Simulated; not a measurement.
The elements of this relaxed trial crystal are hidden behind letters.

```
lattice vectors (Å)
   8.9781    0.0000    0.0000
   0.0000    7.7711    0.0000
   0.0000    0.0000    7.3942
fractional positions
X 0.5000 0.1714 0.4972
X 0.0000 0.8286 0.9972
Z 0.7521 0.3292 0.0014
Z 0.2479 0.3292 0.0014
Z 0.0000 0.1536 0.4986
Z 0.2521 0.6708 0.5014
Z 0.7479 0.6708 0.5014
Z 0.5000 0.8464 0.9986
Q 0.0000 0.1273 0.8855
Q 0.5000 0.1772 0.8315
Q 0.2734 0.3197 0.3872
Q 0.7266 0.3197 0.3872
Q 0.5000 0.8727 0.3855
Q 0.0000 0.8228 0.3315
Q 0.7734 0.6803 0.8872
Q 0.2266 0.6803 0.8872
```

The calculation used DFT PBE, scalar-relativistic, plane waves, PAW. Cutoff 420 eV, Γ-centred 4×4×4 mesh (16-atom cell), Gaussian smearing of 0.02 eV, no spin polarisation.

```
Space group                               : Pmn2_1 (No. 31)
Conventional cell                         : a = 8.978 Å, b = 7.771 Å, c = 7.394 Å
Volume per atom                           : 32.24 Å³
Density                                   : 5.51 g/cm³
Energy over the elements                  : −0.419 eV/atom
Gap on the 4×4×4 mesh of the 16-atom cell : 1.08 eV
```

Energies are uncorrected and count from the elements' standard states at the same level.

**Question.** X is an s-block element of period 2, Z is a d-block element of period 5 and Q is a p-block element of period 5. Which elements are they?

**Answer.** X = Be, Z = Cd, Q = Te, so the formula is BeCd3Te4. Density times volume gives a mean mass of 5.51 × 32.24/1.6605 = 107.0 u per atom, and this set has 107.1 u. Among the elements that the hints allow, noble gases aside, only these give it. Be has 4 Te at 2.46–2.48 Å; Cd on a site of symmetry 1 has 4 Te at 2.85–2.86 Å; around Te on a site of symmetry m lie 1 Be at 2.46 Å and 3 Cd at 2.85–2.87 Å; 3 more sites not described.

These runs have no spin–orbit coupling, which can matter for Te. Kohn–Sham gaps at this level usually fall short of measured ones. The missing spin–orbit coupling can work the other way here. A later test with randomly moved atoms came back to the same energy, though modes that don't fit the test's cell weren't probed.

Run times: of two of the runs behind this (PBE cell relaxation; inputs of 16 atoms), the shorter needed 2.4 min of wall time and the longer 4.7 min, on 1 to 4 threads of Intel Xeon Platinum 8259CL (Skylake/Cascade Lake). Launch command of the longer: `dft run input.yaml --threads 1 --pin off --max-ram 2560MiB --backend cpu --events-out ev --progress --plain --runs-dir out`. The hosts were shared, so the times are rough. The program was a development build.
